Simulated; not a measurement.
Input and command of a calculation (plane waves; scalar-relativistic PAW potentials unless the input names others):

```yaml
crystal:
  lattice:
    - [3.1658463181, 1.827802224, 6.4202573371]
    - [-3.1658463181, 1.827802224, 6.4202573371]
    - [0.0, -3.655604448, 6.4202573371]
  atoms:
    - { symbol: Cs, position: [0.1316366113, 0.1316366113, 0.1316366113], spin: 2.0 }
    - { symbol: Cs, position: [0.8683633887, 0.8683633887, 0.8683633887] }
    - { symbol: Ca, position: [0.3391161096, 0.3391161096, 0.3391161096] }
    - { symbol: Ca, position: [0.6608838904, 0.6608838904, 0.6608838904] }
    - { symbol: F, position: [0.5139817792, 0.9457169407, 0.3420292546] }
    - { symbol: F, position: [0.3420292546, 0.5139817792, 0.9457169407] }
    - { symbol: F, position: [0.9457169407, 0.3420292546, 0.5139817792] }
    - { symbol: F, position: [0.4860182208, 0.0542830593, 0.6579707454] }
    - { symbol: F, position: [0.6579707454, 0.4860182208, 0.0542830593] }
    - { symbol: F, position: [0.0542830593, 0.6579707454, 0.4860182208] }
basis:
  ecutwfc: 420
kpoints:
  mp_grid: { grid: [6, 6, 6] }
hamiltonian:
  xc: pbe
scf:
  occupations: { method: gaussian, width: 0.02 }
  max_iter: 80
output:
  forces: true
  eigenvalues: true
  stress: true
```

```bash
dft run input.yaml --threads 1 --pin off --max-ram 2560MiB --backend cpu --events-out ev --progress --plain --runs-dir out
```

Question: What will the program do with this input?

Answer: The program refuses it, because of a moment without spin polarisation (crystal.atoms[0].spin: not typed → 2.0). Without that key it is accepted.

Abridged log:
```
Error: inconsistent input (magnetization.spin_polarized): false but per-atom `spin:`, `per_species`, `initial_magnetization`, `magnetic_field`, or `spin_locking` is set
```